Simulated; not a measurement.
Recipe of this trial structure of SiO2: sheets of the CuCl2 type stacked, one a cell (R-3m, No. 166) (elements of the layers in order: SiO2 (CuCl2 type)). A sheet's type names the database crystal that the layer was cut from.

Space group R-3m:H (No. 166). a = 2.675 Å, b = 2.675 Å, c = 13.931 Å, α = 90.00°, β = 90.00°, γ = 120.00°
```tsv
atom	site	symmetry	x	y	z
Si	3b	-3m	0.3333	0.6667	0.1667
O	6c	3m	0.6667	0.3333	0.0937
```

Level of theory: DFT PBE+D3(BJ), scalar-relativistic, plane waves, PAW. Cutoff 420 eV, Gaussian smearing, Γ-centred meshes. Cell and atoms relax first on a coarse mesh and then on a converged one. In between, the cell is made exact in the group found at 0.06 Å. The steps can't lower the symmetry of their start. No spin polarisation.

A guess keeps its type if space group and coordination stay and the shape of the cell changes little (axis ratios within about 15 %, angles within 6°); the volume may change.

Problem. Does it keep its structure type, or change into something else?

Solution. It keeps its type. The symmetry stays R-3m (No. 166). The end has the cadmium chloride type. The volume per atom shrinks by 0.6 %, from 9.6 to 9.5 Å³. The shortest distance goes from 1.85 Å (Si–O) to 1.80 Å (Si–O). The ratio c/a of the conventional cell changes by a factor of 0.98. Counting neighbours within 15 % of an atom's shortest distance, the start has O 3, Si 6 and the end O 3, Si 6.

Formation energies are uncorrected and refer to the elements' standard structures at the same level (O₂ as a molecule).

Problem. At what energy does it end?

Solution. −2.538 eV/atom. A negative formation energy is needed for stability but isn't enough: competing phases decide.

The last run used a 12×12×12 mesh for its 3-atom cell and Gaussian smearing of 0.02 eV. Symmetry constrained the relaxation, so the result can be a saddle point.

Wall time of the runs with 3 atoms in the input, where recorded: PBE+D3(BJ) single point, 0.71 s; PBE+D3(BJ) cell relaxation (2 runs), 3.7 to 17 s each. They ran on one thread of Intel Xeon Platinum 8375C (Ice Lake). Launch command: `dft run input.yaml --threads 1 --pin off --max-ram 2560MiB --backend cpu --events-out ev --progress --plain --runs-dir out`. The times give a sense of scale, and aren't a controlled comparison. The hosts were shared, so the times are rough. The program was a development build.
